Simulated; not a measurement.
Input

```yaml
crystal:
  lattice:
    - [2.8200114763, 0.0, 0.0]
    - [0.0, 2.8200114763, 0.0]
    - [0.0, 0.0, 2.8200114763]
  atoms:
    - { symbol: Ag, position: [0.0, 0.0, 0.0] }
hamiltonian:
  xc: r2scan
  pseudopotentials:
    kind: paw
    paw:
      Ag: "pseudopotentials/Ag.paw"
basis:
  ecutwfc: 500
  fft_grid_basis: typed
kpoints:
  mp_grid: { grid: [13, 13, 13], shift: [0, 0, 0] }
magnetization:
  spin_polarized: false
scf:
  occupations: { method: fermi_dirac, width: 0.1 }
  lower_state_search: "off"
output:
  stress: true
  write_density: true
  write_potential: true
  elf: true
  volumetric_format: npy
```

Terminal output

```
Engine: dft, x86_64-unknown-linux-gnu
Pseudopotentials: kind: paw
Pseudopotential: Ag, paw, valence charge 19, recommended cutoff 500 eV (meta_gga) 
Functional definition: r2SCAN
  parameter k0 = 0.174
  parameter k1 = 0.065
  parameter a1 = 4.9479
  exchange = r2scan_x(k0 = k0, k1 = k1, a1 = a1)
  correlation = r2scan_c
Crystal: 1 atoms, lattice volume = 22.426 Å³
Basis set: ecut = 500 eV, 587 PW (Γ), exchange–correlation on 96×96×96 points (64 copies of the dense FFT grid, shifted against one another)
Bands: 14, of which v1, the nominal top of the filled ones, is band 10 counted from 1 (9 counted from 0)
Symmetry: 48 space group operations
Space group: Pm-3m (ITA 221), of the structure as read, at distance tolerance 2.8e-5 Å
k-points: 84 of 2197
Non-local potential: Ag, projectors of the file, l = 0: 3, l = 1: 2, l = 2: 2, l = 3: 1
PAW form: soft (Blöchl's): semilocal exchange-correlation on the pseudo side does not see the compensation charge
PAW frozen core: Ag, regenerated for the run's functional (the file was generated under x = pbe(κ = 0.804, μ = 0.2195149727645171), c = pbe(β = 0.06672455060314922))
PAW one-centre angular grid: Ag, 590 points (default); XC on 160 Gauss nodes
Initial density: superposition of atomic densities (neutral atoms: chi_scale 0, normalization atom), corrected by the library's trained network
Initial wavefunctions: pseudopotential atomic-orbital guess
Functional: x = r2scan, c = r2scan; τ floored in thin density (d = 2e-4 eV/Å³)
SCF iter   1: F=-7603.547839 eV  HF=-7603.557811 eV  |F-HF|=9.97e-3  |Δ(HF+E_count)|=         —  Δρ=9.07e-3  dr2=1.59e-2  dr2_τ=8.54e-4  ethr=1.77e-3  ⟨swp⟩=5.0  Hψ=6305  notcnv=0
SCF iter   2: F=-7603.554125 eV  HF=-7603.554852 eV  |F-HF|=7.27e-4  |Δ(HF+E_count)|=   2.96e-3  Δρ=4.45e-3  dr2=2.59e-3  dr2_τ=4.60e-4  ethr=8.35e-5  ⟨swp⟩=1.0  Hψ=2184  notcnv=0
SCF iter   3: F=-7603.554542 eV  HF=-7603.554655 eV  |F-HF|=1.14e-4  |Δ(HF+E_count)|=   1.96e-4  Δρ=1.14e-3  dr2=2.56e-4  dr2_τ=1.01e-5  ethr=1.36e-5  ⟨swp⟩=1.1  Hψ=1508  notcnv=0
SCF iter   4: F=-7603.554633 eV  HF=-7603.554634 eV  |F-HF|=1.09e-6  |Δ(HF+E_count)|=   2.18e-5  Δρ=2.12e-4  dr2=7.58e-6  dr2_τ=5.99e-7  ethr=1.35e-6  ⟨swp⟩=2.0  Hψ=1935  notcnv=0
SCF iter   5: F=-7603.554635 eV  HF=-7603.554636 eV  |F-HF|=6.73e-8  |Δ(HF+E_count)|=   1.90e-6  Δρ=3.29e-5  dr2=1.81e-7  dr2_τ=7.19e-9  ethr=3.99e-8  ⟨swp⟩=2.5  Hψ=1930  notcnv=0
SCF iter   6: F=-7603.554636 eV  HF=-7603.554636 eV  |F-HF|=1.77e-9  |Δ(HF+E_count)|=   1.42e-8  Δρ=4.16e-6  dr2=3.18e-9  dr2_τ=8.13e-11  ethr=5.26e-10  ⟨swp⟩=8.5  Hψ=7208  notcnv=0
SCF 1 converged in 6 iterations: F = -7603.554636 eV  dr2 = 3.18e-9
SCF converged after 6 iterations
Free energy (F): -7603.554636 eV
Harris-Foulkes:  -7603.554636 eV  (|F-HF|=1.77e-9)
Internal energy: -7603.544190 eV  (E = F + TS)
E sigma→0 (E₀):  -7603.549413 eV
Entropy (-TS):   -0.010445 eV (-10.445 meV/atom)
Fermi energy:    11.972207 eV
--- Per-component energies (eV) ---
  E_band       = -347.681311
  E_kinetic    = 527.135392
  E_local      = -2707.535914  (includes V_loc(G=0)·N_el)
  E_nonlocal   = 81.912228
  E_hartree    = 1210.871228
  E_xc         = -177.218991
  E_vxc        = -261.245023  (∫ρ·V_xc dr)
  E_paw        = -3923.130790  (= ΣΔE_a)
  E_vpaw       = -428.644713  (= ΣTr[D̂ρ^β])
  E_aug_tail   = 0.000065  (compensation charges beyond the density's cutoff)
  E_vtau       = 18.950480  (kinetic-family band-sum trace: ∫τ·v_τ [+ j·A + Jᵃ·Aᵃ] dr)
  E_ewald      = -2615.068098
  E_core_change = -0.509311  (= ΣΔE_core)
  E_smearing   = -0.010445  (= −TS)
  E_closure    = -0.000000  (closes the sum)
  Σ components = -7603.554636   (vs F -7603.554636, Δ=0.00e0)
--- Stress (GPa, compression-positive) ---
       -6.487941       0.000000       0.000000
        0.000000      -6.487941       0.000000
        0.000000       0.000000      -6.487941
  P = ⅓ Tr σ = -6.4879 GPa (-64.879 kbar)
--- Band table (eV; the first three rows and the last of 84) ---
  k-point 0: bands = ["-82.2872", "-44.8481", "-44.8481", "-44.8481", "5.8782", "6.2045", "6.2045", "8.7758", "8.7758", "8.7758", "25.6977", "25.6977", "25.6977", "30.4904"]
  k-point 1: bands = ["-82.2867", "-44.8549", "-44.8476", "-44.8476", "5.9956", "6.2188", "6.2935", "8.7241", "8.7241", "8.7801", "24.4319", "25.8848", "25.8848", "30.4109"]
  k-point 2: bands = ["-82.2853", "-44.8737", "-44.8461", "-44.8461", "6.2023", "6.2584", "6.6931", "8.5838", "8.5838", "8.7919", "22.1691", "26.4265", "26.4265", "30.1846"]
  k-point 83: bands = ["-82.2622", "-44.9428", "-44.9427", "-44.9427", "6.7107", "6.7322", "6.7322", "9.4522", "9.4522", "19.4903", "20.2926", "20.2926", "22.3123", "25.9012"]
```

Command:

```sh
dft run input.yaml --threads 1 --pin off --max-ram 3584MiB --backend cpu --events-out ev --progress --plain --runs-dir out
```

On 1 thread of Intel(R) Xeon(R) Platinum 8259CL CPU @ 2.50GHz (Skylake/Cascade Lake) (shared host) this took about 7 s of wall time and 6.2 s of CPU time.
